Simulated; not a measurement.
# Ta₃N₅ under strain: Coordination and ¹⁴N quadrupole coupling

Cell: a diffraction structure from the COD, relaxed with PBE at fixed cell and then changed (z stretched by 2 %, ions relaxed).

```cif
data_structure
_symmetry_space_group_name_H-M 'P 1'
_symmetry_Int_Tables_number 1
_cell_length_a 5.4631
_cell_length_b 5.4631
_cell_length_c 10.4676
_cell_angle_alpha 90.000
_cell_angle_beta 90.000
_cell_angle_gamma 138.330
_cell_volume 207.70
loop_
_atom_site_label
_atom_site_type_symbol
_atom_site_fract_x
_atom_site_fract_y
_atom_site_fract_z
_atom_site_occupancy
Ta1 Ta 0.80269 0.19731 0.75000 1
Ta2 Ta 0.19731 0.80269 0.25000 1
Ta3 Ta 0.86604 0.13396 0.05897 1
Ta4 Ta 0.13396 0.86604 0.55897 1
Ta5 Ta 0.13396 0.86604 0.94103 1
Ta6 Ta 0.86604 0.13396 0.44103 1
N7 N 0.23558 0.76442 0.75000 1
N8 N 0.76442 0.23558 0.25000 1
N9 N 0.95291 0.04709 0.61883 1
N10 N 0.04709 0.95291 0.11883 1
N11 N 0.04709 0.95291 0.38117 1
N12 N 0.95291 0.04709 0.88117 1
N13 N 0.69165 0.30835 0.57456 1
N14 N 0.30835 0.69165 0.07456 1
N15 N 0.30835 0.69165 0.42544 1
N16 N 0.69165 0.30835 0.92544 1
```

Atom numbers follow the list; atoms alike are taken as one site, whose name carries the number of the first.

Method: Kohn–Sham DFT, PBE, plane waves and PAW, scalar-relativistic, 420 eV cutoff, Γ-centred 8×8×3 k-points, Fermi–Dirac smearing 0.02 eV.

Q(¹⁴N) = 20.44 mb.

Problem. Rank these N sites by |C_Q|, smallest first.
A. N7: 4 Ta at 2.06–2.25 Å
B. N13: 4 Ta at 2.04–2.26 Å
C. N9: 3 Ta at 1.95–2.06 Å

Solution. B (0.331 MHz, η = 0.09), A (0.492 MHz, η = 0.08), C (1.24 MHz, η = 0.61).

Without spin–orbit coupling the gradients at and beside Ta can be off by some per cent, at some sites by more.

The run behind this (16 atoms in its input) took 57 s on 4 threads of Arm Neoverse V2, with a peak memory of 1.1 GiB. Launch command: `dft run input.yaml --threads 4 --pin off --max-ram 8192MiB --backend cpu --events-out ev --progress --plain --runs-dir out`. The host was shared with other jobs. The program was a development build.
